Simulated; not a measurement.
Structure: an ordered 4-atom cell of BaSrO2 on the rocksalt lattice (R-3m), at its r2SCAN minimum. The symmetry is R-3m (No. 166, trigonal); a = 3.776 Å, c = 18.620 Å in the conventional setting, 19.16 Å³ an atom. Sr has 6 O at 2.62 Å; Ba has 6 O at 2.73 Å; O has 3 Sr at 2.62 Å and 3 Ba at 2.73 Å.

The questions ask for values computed with an electronic-structure code on this geometry. No magnetic order and no zero-point or thermal motion; the cell was built from a prototype and may be hypothetical.

Given (8×8×8 mesh): r2SCAN gives a direct gap of 3.03 eV at F.

Q: Estimate the gap with PBE on 8×8×8.

A: The PBE gap is direct at F: 2.65 eV. The gap differs by -0.38 eV from r2SCAN's.

Q: How does the gap change from r2SCAN to PBE+SOC (8×8×8)?

A: The PBE+SOC gap is direct at F: 2.60 eV. Spin-orbit coupling itself accounts for -0.049 eV. The gap differs by -0.43 eV from r2SCAN's.

Q: How does the gap change from r2SCAN to HSE06 (6×6×6)?

A: The HSE06 gap is direct at F: 4.00 eV. The gap differs by +0.97 eV from r2SCAN's.

Q: Estimate the gap with PBE0 on 6×6×6.

A: PBE0 gives a direct gap of 4.73 eV at F. The gap differs by +1.70 eV from r2SCAN's.

Q: What does G0W0@PBE with 228 empty bands, a screening cutoff of 120 eV and a 4×4×4 mesh give?

A: 3.89 eV (PBE's gap over the path plus the quasiparticle shift read on the mesh). G0W0 moves the gap on the mesh from 2.64 eV (PBE) to 3.89 eV (direct at F). Renormalisation factors Z lie between 0.73 and 0.83. G0W0 here is at a finite number of bands, screening cutoff and k mesh, not at the basis limit.

Q: Roughly how does the cost of the HSE06 run (6×6×6) compare with r2SCAN's (8×8×8)?

A: About 25 times as much (9 core-minutes against 21 core-seconds, on 2 threads of Arm Neoverse V1, with other jobs on the host).

Only the levels marked +SOC include spin-orbit coupling.
